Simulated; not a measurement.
# CaWO4: O-17 NMR of the central transition

Cell: a COD entry (listed for 2.0 GPa), its atoms then relaxed with PBE in this cell.

```cif
data_CaWO4
_symmetry_space_group_name_H-M 'I4_1/a:1'
_symmetry_Int_Tables_number 88
_cell_length_a 5.1936
_cell_length_b 5.1936
_cell_length_c 11.2550
_cell_angle_alpha 90.000
_cell_angle_beta 90.000
_cell_angle_gamma 90.000
loop_
_atom_site_label
_atom_site_type_symbol
_atom_site_symmetry_multiplicity
_atom_site_Wyckoff_symbol
_atom_site_fract_x
_atom_site_fract_y
_atom_site_fract_z
Ca Ca 4 a 0.0000 0.5000 0.2500
W W 4 b 0.5000 0.0000 0.2500
O O 16 f 0.6580 0.7570 0.3371
```

One atom of each set is listed; the run and its k-mesh use a cell of 12 atoms with edges of 6.72, 6.72, 6.72 Å.

Method: Kohn–Sham DFT, r2SCAN, plane waves and PAW, scalar-relativistic, 500 eV cutoff, Γ-centred 6×6×6 k-points, Fermi–Dirac smearing 0.02 eV.

O-17 has I = 5/2 and Q = -25.58 mb (Pyykkö 2018); at 9.4 T its Larmor frequency is ν₀ = 54.3 MHz. Only the quadrupole interaction is simulated: positions count from each site's isotropic chemical shift, and J coupling is left out, as are shift anisotropy and dipolar coupling, which fast spinning averages.

(1) Simulate the second-order pattern (fast magic-angle spinning, Gaussian broadening 0.03 kHz) of site O (1 W at 1.80 Å; also 2 Ca at 2.41–2.43 Å, 1 W at 2.85 Å).

## Answers

(1) The calculation gives C_Q = -1.57 MHz and η = 0.43, so ν_Q = 0.235 MHz and the centre of gravity lies at -5.31 ppm (-0.288 kHz).

```csv
offset (kHz),height
-0.7330,0
-0.7091,2
-0.6851,7
-0.6612,9
-0.6372,9
-0.6132,10
-0.5893,10
-0.5653,11
-0.5414,17
-0.5174,31
-0.4934,36
-0.4695,40
-0.4455,45
-0.4216,55
-0.3976,85
-0.3737,100
-0.3497,80
-0.3257,72
-0.3018,70
-0.2778,70
-0.2539,74
-0.2299,83
-0.2059,100
-0.1820,92
-0.1580,73
-0.1341,63
-0.1101,57
-0.0861,53
-0.0622,48
-0.0382,32
-0.0143,6
0.0097,0
```

At O V_zz points along its bond to W (within 6°).

The largest force is 0.5 eV/Å, so the atoms aren't at the calculated equilibrium and relaxing them would move these values. Without spin–orbit coupling the gradients at and beside W can be off by some per cent, at some sites by more.

Run time: the run behind this (12 atoms in its input) needed 52 s of wall time on one thread of Arm Neoverse V2. Launch command: `dft run input.yaml --threads 1 --pin off --max-ram 2560MiB --backend cpu --events-out ev --progress --plain --runs-dir out`. The host was shared, and the program was a development build.
